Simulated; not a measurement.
Input

```yaml
crystal:
  lattice:
    - [4.0521360245, 0.0, 0.0]
    - [-2.0260680123, 3.5092527368, 0.0]
    - [0.0, 0.0, 2.4926686099]
  atoms:
    - { symbol: Co, position: [1.0, 0.0, 0.0], spin: 1.73 }
    - { symbol: Co, position: [0.3333333333, 0.6666666667, 0.5], spin: 1.782 }
    - { symbol: Co, position: [0.6666666667, 0.3333333333, 0.5], spin: 1.782 }
hamiltonian:
  xc: rpbe
  pseudopotentials:
    kind: paw
    paw:
      Co: "pseudopotentials/Co.paw"
basis:
  ecutwfc: 420
  fft_grid_basis: typed
kpoints:
  mp_grid: { grid: [10, 10, 14], shift: [0, 0, 0] }
magnetization:
  spin_polarized: true
scf:
  occupations: { method: fermi_dirac, width: 0.05 }
  lower_state_search: "off"
output:
  stress: true
  write_density: true
  write_potential: true
  elf: true
  volumetric_format: npy
```

Terminal output

```
Engine: dft, aarch64-unknown-linux-gnu
Pseudopotentials: kind: paw
Pseudopotential: Co, paw, valence charge 17, recommended cutoff 420 eV (normal) 
Functional definition: RPBE
  parameter kappa = 0.804
  parameter beta = 0.06672455060314922
  exchange = rpbe_x(kappa = kappa, mu = beta*pi^2/3)
  correlation = pbe_c(beta = beta)
Crystal: 3 atoms, lattice volume = 35.446 Å³
Basis set: ecut = 420 eV, 681 PW (Γ)
Bands: 34, of which v1, the nominal top of the filled ones, is band 26 counted from 1 (25 counted from 0)
Symmetry: 24 space group operations
Space group: P6/mmm (ITA 191), of the structure as read, at distance tolerance 3.3e-5 Å
Magnetic group: BNS 191.233 (UNI 1463), of the structure as read, at distance tolerance 3.3e-5 Å
k-points: 112 of 1400
Non-local potential: Co, projectors of the file, l = 0: 3, l = 1: 2, l = 2: 3, l = 3: 1
PAW form: soft (Blöchl's): semilocal exchange-correlation on the pseudo side does not see the compensation charge
PAW frozen core: Co, regenerated for the run's functional, and the local potential with it (the file was generated under x = pbe(κ = 0.804, μ = 0.2195149727645171), c = pbe(β = 0.06672455060314922))
PAW one-centre angular grid: Co, 590 points (default); XC on 64 Gauss nodes
Initial density: superposition of atomic densities (chi_scale 0.1, normalization cell)
Starting moments: Σ|m| = 5.294 μB on 3 of 3 sites
Initial wavefunctions: pseudopotential atomic-orbital guess
Functional: x = rpbe, c = pbe(β = 0.06672455060314922)
iter 1 solved again at ethr=3.71e-4 eV; its pass at ethr=3.10e-3 eV (dr2=1.89e-1 eV) is discarded
SCF iter   1: F=—  HF=-15392.545331 eV  |F-HF|=—  |Δ(HF+E_count)|=         —  Δρ=4.88e-2 (↑2.74e-2 ↓4.88e-2)  dr2=1.90e-1  dr2_m=4.39e-1  M=5.032 μB ∫|m|=5.143 μB  β_m=1.00  ethr=3.71e-4  ⟨swp⟩=1.0  Hψ=35179  notcnv=0
SCF iter   2: F=—  HF=-15392.625337 eV  |F-HF|=—  |Δ(HF+E_count)|=   8.00e-2  Δρ=3.69e-2 (↑8.64e-3 ↓3.69e-2)  dr2=4.24e-1  dr2_m=1.05e-1  M=5.010 μB ∫|m|=5.376 μB  β_m=0.30  ethr=3.71e-4  ⟨swp⟩=3.0  Hψ=14626  notcnv=0
SCF iter   3: F=—  HF=-15392.768699 eV  |F-HF|=—  |Δ(HF+E_count)|=   1.43e-1  Δρ=4.58e-2 (↑1.50e-2 ↓4.58e-2)  dr2=1.06e0  dr2_m=1.12e-1  M=5.004 μB ∫|m|=5.415 μB  β_m=0.30  ethr=3.71e-4  ⟨swp⟩=2.2  Hψ=11753  notcnv=0  defer=203
SCF iter   4: F=—  HF=-15392.785539 eV  |F-HF|=—  |Δ(HF+E_count)|=   1.68e-2  Δρ=1.11e-2 (↑1.00e-2 ↓1.11e-2)  dr2=7.65e-3  dr2_m=3.41e-2  M=5.050 μB ∫|m|=5.486 μB  β_m=1.00  ethr=3.71e-4  ⟨swp⟩=2.1  Hψ=9620  notcnv=0  defer=269
SCF iter   5: F=—  HF=-15392.801148 eV  |F-HF|=—  |Δ(HF+E_count)|=   1.56e-2  Δρ=8.42e-3 (↑4.30e-3 ↓8.42e-3)  dr2=1.99e-2  dr2_m=8.38e-3  M=5.059 μB ∫|m|=5.556 μB  β_m=0.30  ethr=1.50e-5  ⟨swp⟩=2.0  Hψ=12684  notcnv=0  defer=268
...
SCF iter  16: F=—  HF=-15392.866853 eV  |F-HF|=—  |Δ(HF+E_count)|=   2.85e-6  Δρ=2.06e-4 (↑6.19e-5 ↓2.06e-4)  dr2=1.35e-5  dr2_m=1.99e-6  M=5.132 μB ∫|m|=5.703 μB  β_m=0.30  ethr=5.24e-9  ⟨swp⟩=2.4  Hψ=13566  notcnv=0  defer=266
SCF iter  17: F=—  HF=-15392.866851 eV  |F-HF|=—  |Δ(HF+E_count)|=   2.24e-6  Δρ=3.81e-5 (↑1.45e-5 ↓3.81e-5)  dr2=1.96e-7  dr2_m=2.03e-7  M=5.132 μB ∫|m|=5.703 μB  β_m=0.64  ethr=5.24e-9  ⟨swp⟩=2.0  Hψ=12497  notcnv=0  defer=266
SCF iter  18: F=—  HF=-15392.866851 eV  |F-HF|=—  |Δ(HF+E_count)|=   1.11e-7  Δρ=4.18e-5 (↑5.77e-6 ↓4.18e-5)  dr2=6.32e-7  dr2_m=1.29e-7  M=5.132 μB ∫|m|=5.703 μB  β_m=0.64  ethr=1.96e-10  ⟨swp⟩=10.6  Hψ=43971  notcnv=0
SCF iter  19: F=—  HF=-15392.866851 eV  |F-HF|=—  |Δ(HF+E_count)|=   6.87e-9  Δρ=1.74e-5 (↑2.35e-6 ↓1.74e-5)  dr2=1.22e-7  dr2_m=1.86e-8  M=5.132 μB ∫|m|=5.703 μB  β_m=0.73  ethr=3.83e-10  ⟨swp⟩=1.0  Hψ=7355  notcnv=0
SCF iter  20: F=-15392.866851 eV  HF=-15392.866851 eV  |F-HF|=1.10e-9  |Δ(HF+E_count)|=   4.17e-9  Δρ=1.94e-6 (↑1.86e-7 ↓1.94e-6)  dr2=1.27e-9  dr2_m=3.26e-10  M=5.132 μB ∫|m|=5.703 μB  ethr=1.96e-10  ⟨swp⟩=6.1  Hψ=35021  notcnv=0
SCF 1 converged in 20 iterations: F = -15392.866851 eV  dr2 = 1.27e-9
SCF converged after 20 iterations
Magnetization: 5.1319 μB (28.0660 up, 22.9340 down)
Absolute magnetization: 5.7047 μB (∫|ρ↑−ρ↓|, with the PAW one-centre terms)
Spin contamination: 0.1099 ħ² per cell (⟨S²⟩ above its minimum at these occupations)
Per-site moments (μB) at R_I (Å): [(1.7739959463019657, 1.02822580158375), (1.8115386956214095, 0.9650445026209739), (1.8115386956214092, 0.9650445026209739)]
Free energy (F): -15392.866851 eV
Harris-Foulkes:  -15392.866851 eV  (|F-HF|=1.10e-9)
Internal energy: -15392.847347 eV  (E = F + TS)
E sigma→0 (E₀):  -15392.857099 eV
Entropy (-TS):   -0.019504 eV (-6.501 meV/atom)
Fermi energy:    17.102349 eV
--- Per-component energies (eV) ---
  E_band       = -815.992643
  E_kinetic    = 1353.783445
  E_local      = -8887.136086  (includes V_loc(G=0)·N_el)
  E_nonlocal   = 1363.035206
  E_hartree    = 3715.851388
  E_xc         = -474.941295
  E_vxc        = -611.658245  (∫ρ·V_xc dr)
  E_paw        = -4561.140386  (= ΣΔE_a)
  E_vpaw       = -1465.720175  (= ΣTr[D̂ρ^β])
  E_aug_tail   = 0.000245  (compensation charges beyond the density's cutoff)
  E_ewald      = -7902.160903
  E_core_change = -0.138959  (= ΣΔE_core)
  E_smearing   = -0.019504  (= −TS)
  E_closure    = -0.000000  (closes the sum)
  Σ components = -15392.866851   (vs F -15392.866851, Δ=0.00e0)
--- Stress (GPa, compression-positive) ---
       -6.767952      -0.000000      -0.000000
       -0.000000      -6.767952      -0.000000
       -0.000000      -0.000000      -5.901033
  P = ⅓ Tr σ = -6.4790 GPa (-64.790 kbar)
--- Band table (eV; the first three rows and the last of 224) ---
  k-point 0 ↑: bands = ["-79.2843", "-79.2250", "-79.0807", "-42.5375", "-42.5375", "-42.3900", "-42.3645", "-42.3645", "-42.3455", "-42.2301", "-42.2301", "-42.1704", "8.4998", "12.6465", "13.7572", "13.7572", "13.8113", "13.8113", "13.9764", "14.3210", "14.7168", "14.7168", "14.9377", "14.9377", "15.1371", "15.1371", "16.1655", "16.1655", "22.9514", "22.9514", "22.9554", "22.9554", "25.2084", "25.2849"]
  k-point 1 ↑: bands = ["-79.2834", "-79.2242", "-79.0799", "-42.5367", "-42.5367", "-42.3980", "-42.3625", "-42.3625", "-42.3531", "-42.2306", "-42.2306", "-42.1785", "8.6328", "12.7197", "13.6858", "13.6858", "13.7624", "13.7624", "14.0909", "14.3956", "14.6225", "14.6225", "15.0770", "15.0770", "15.1236", "15.1236", "16.1481", "16.1481", "23.0773", "23.0773", "23.1024", "23.1024", "25.2525", "25.3156"]
  k-point 2 ↑: bands = ["-79.2808", "-79.2219", "-79.0777", "-42.5343", "-42.5343", "-42.4204", "-42.3745", "-42.3569", "-42.3569", "-42.2322", "-42.2322", "-42.2013", "9.0243", "12.9210", "13.4889", "13.4889", "13.6310", "13.6310", "14.4198", "14.5406", "14.5406", "14.6171", "15.0739", "15.0739", "15.2853", "15.2853", "16.1119", "16.1119", "23.4442", "23.4442", "23.5292", "23.5292", "25.3699", "25.4079"]
  k-point 111 ↓: bands = ["-77.0302", "-77.0225", "-76.9090", "-40.4210", "-40.3464", "-40.3357", "-40.2834", "-40.2542", "-40.2144", "-40.1315", "-40.1196", "-40.1162", "13.4222", "14.0757", "14.5446", "14.6482", "14.6909", "14.8168", "15.7812", "16.2348", "16.4322", "16.4871", "17.2770", "17.9924", "18.2123", "18.2420", "18.3776", "18.8791", "20.5934", "21.6782", "23.4420", "23.6655", "24.6651", "31.7279"]
```

Launched by

```sh
dft run input.yaml --threads 2 --pin off --max-ram 5120MiB --backend cpu --events-out ev --progress --plain --runs-dir out
```

On 2 threads of Arm Neoverse V1 (shared host) this took about 17 s of wall time and 34 s of CPU time.
